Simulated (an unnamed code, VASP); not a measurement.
# One calculation of Mn, two programs

```xyz
4
Lattice="2.4219 0.0000 0.0000 -1.2109 2.0974 0.0000 0.0000 0.0000 7.8106" Properties=species:S:1:pos:R:3 pbc="T T T"
Mn    2.4219    0.0000    7.8106
Mn    2.4219    0.0000    3.9053
Mn    0.0000    1.3983    1.9527
Mn    1.2109    0.6991    5.8580
```

Alike in both runs: task single point; functional PBEsol; k mesh 16 × 16 × 5; occupations fermi-dirac, width 0.1 eV; no spin polarisation.

|  | VASP | unnamed code |
| --- | --- | --- |
| version | VASP 6.6.1 | unnamed code |
| potentials or method | VASP PAW PBE potentials, release 64 (Mn_pv) | plane waves (420 eV) with PAW, scalar-relativistic |
| plane-wave cutoff (eV) | 520 | 420 |
| valence electrons in the cell | 52 | 60 |

```tsv
	VASP	unnamed code	unnamed code less VASP
pressure (GPa)	13.7	13.8	+0.03
largest component of the traceless stress (GPa)	0.12	0.01	-0.101
```

The two sets of potentials don't hold the same shells in valence. The unnamed code warned: «pseudo_functional_mismatch».

Caveats: the PAW data sets were made with another functional, which shifts forces and pressure a little (VASP); the run has no spin polarisation. Spin polarisation is off, so any magnetic state and its effect on volume and gap are missing.

Cost of the runs:

|  | VASP | unnamed code |
| --- | --- | --- |
| wall time | not given | 4.5 s |
| run on | 1 core | 2 threads |
| processor | Intel Xeon Platinum 8488C (Sapphire Rapids) | Arm Neoverse V1 |
| launch command | `mpirun -np 1 vasp_std > vasp.out` | not recorded |

Each time is that of a single run on a shared host, so it is rough. A time includes anything else that the run computed. The unnamed code was a development build.
